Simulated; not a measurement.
# CaBr2 (P-31m) at 2 levels of theory

One geometry, relaxed with PBE; plane waves with PAW potentials, scalar-relativistic. No spin polarisation. Gaps are the least over mesh and band path; pressure is positive in compression.

```cif
data_structure
_symmetry_space_group_name_H-M 'P 1'
_symmetry_Int_Tables_number 1
_cell_length_a 7.3021
_cell_length_b 7.3021
_cell_length_c 6.5083
_cell_angle_alpha 90.000
_cell_angle_beta 90.000
_cell_angle_gamma 120.000
_cell_volume 300.54
loop_
_atom_site_label
_atom_site_type_symbol
_atom_site_fract_x
_atom_site_fract_y
_atom_site_fract_z
_atom_site_occupancy
Ca1 Ca 0.33333 0.66667 0.00000 1
Ca2 Ca 0.66667 0.33333 0.00000 1
Ca3 Ca 0.00000 0.00000 0.50000 1
Br1 Br 0.33731 0.00000 0.24924 1
Br2 Br 0.00000 0.33731 0.24924 1
Br3 Br 0.66269 0.66269 0.24924 1
Br4 Br 0.00000 0.66269 0.75076 1
Br5 Br 0.66269 0.00000 0.75076 1
Br6 Br 0.33731 0.33731 0.75076 1
```

| level | cutoff (eV) | k mesh | gap (eV) | pressure (GPa) |
| --- | --- | --- | --- | --- |
| PBE | 420 | 6×6×4 | 4.51 | 0.0 |

Question: What comes out on the same cell with r2SCAN?

Answer:
```tsv
level	cutoff (eV)	k mesh	gap (eV)	pressure (GPa)
r2SCAN	500	6×6×4	5.08	-0.7
```

The structure comes from a generated guess; another structure or a mixture of phases may lie lower.

Wall-clock times with 9 atoms in the input, where recorded: PBE cell relaxation, 14 s; PBE single point, 55 s; r2SCAN single point, 86 s. They ran on 4 threads of Arm Neoverse V1. The times give a sense of scale, and aren't a controlled comparison. The hosts were shared, so the times are rough. The program was a development build.
